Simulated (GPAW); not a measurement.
The system is ZrB.

```xyz
2
Lattice="3.3063 0.0000 0.0000 0.0000 3.3548 0.0000 0.0000 0.0000 2.9433" Properties=species:S:1:pos:R:3 pbc="T T T"
Zr    0.0000    1.6774    0.4210
B     1.6531    0.0000    2.2619
```

The cell was built by a generator and needn't be a form met in nature.

Base run:

- Program: GPAW 26.7.0
- Functional: AM05
- Potentials or basis: PAW data sets generated in the run's folder for this functional
- Cutoff: 800 eV
- Basis: pw
- k mesh: 7 × 7 × 8
- Occupations: fermi-dirac, width 0.05 eV
- Spin: no spin polarisation

Its results: pressure -20.3 GPa; largest force 0.227 eV/Å.

Q: The run is repeated on the same cell with these changes: functional from AM05 to PW91. What comes out?

A: Pressure -16.5 GPa; largest force 0.136 eV/Å.

PW91 binds less tightly than AM05, so the same cell stands under more pressure.

Not every run made on this cell is shown here.

Wall times with 2 atoms in the input: PW91 band structure, 78 s; AM05 band structure, 80 s. They ran on one thread of Arm Neoverse V1. This isn't a like-for-like benchmark. The hosts were shared, so the times are rough.
